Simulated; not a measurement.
## YbAs: frozen-core PAW against all-electron methods

```yaml
crystal:
  lattice:
    - [4.97402, 0.00000, 0.00000]
    - [-2.48701, 4.30762, 0.00000]
    - [0.00000, 0.00000, 5.71481]
  atoms:
    - { symbol: Yb, position: [0.33333, 0.66667, 0.93800] }
    - { symbol: Yb, position: [0.66667, 0.33333, 0.43800] }
    - { symbol: As, position: [0.33333, 0.66667, 0.43800] }
    - { symbol: As, position: [0.66667, 0.33333, 0.93800] }
```

Atoms are numbered in the order listed.

The conventional cell has a = 4.974 Å, b = 4.974 Å, c = 5.715 Å, α = 90.00°, β = 90.00°, γ = 120.00°. Yb (atom 1) has 5 As at 2.86 to 2.87 Å as nearest neighbours. As (atom 3) has 5 Yb at 2.86 to 2.87 Å as nearest neighbours.

The cell was built from the wurtzite type and relaxed in the same program, and has space group P6_3/mmc; it needn't be a known or the stable phase. The relaxation left the symmetry of that type.

Semilocal functionals without a Hubbard term describe localised f shells poorly; where the shell is localised, the real material differs.

Spin–orbit coupling is left out, though it moves levels of the heavy atoms by tenths of an eV or more.

Methods: DFT, PBE, PAW with the program's default frozen-core files, scalar-relativistic; DFT, PBE, all-electron LAPW, scalar-relativistic.

For PAW: a Γ-centred 9×9×5 k mesh, Fermi–Dirac smearing of 0.08 eV, cutoff 420 eV, no spin polarisation. LAPW targets a basis error of 0.5 meV/atom. The runs share mesh, smearing and spin set-up. Plane-wave (PAW) pressures include the program's estimate of the Pulay term.

Stress and pressure are positive in compression.

Levels count from the Fermi level.

PAW results:

```tsv
quantity	PAW
pressure (GPa)	0.00
highest filled level at Γ (eV)	-0.199
lowest empty level at Γ (eV)	1.448
highest filled level at M (eV)	-0.125
lowest empty level at M (eV)	0.615
highest filled level at A (eV)	-0.361
lowest empty level at A (eV)	3.553
```

(1) What does LAPW (all electrons) give for the same quantities?

## Answers

(1) 
| quantity | LAPW |
| --- | --- |
| pressure (GPa) | 0.01 |
| highest filled level at Γ (eV) | -0.198 |
| lowest empty level at Γ (eV) | 1.448 |
| highest filled level at M (eV) | -0.124 |
| lowest empty level at M (eV) | 0.615 |
| highest filled level at A (eV) | -0.363 |
| lowest empty level at A (eV) | 3.554 |

Timing: of two timed runs behind this (inputs of 4 atoms), the shorter took 52 s of wall time and the longer 2.8 min, on one thread (processor not recorded). The program was a development build.
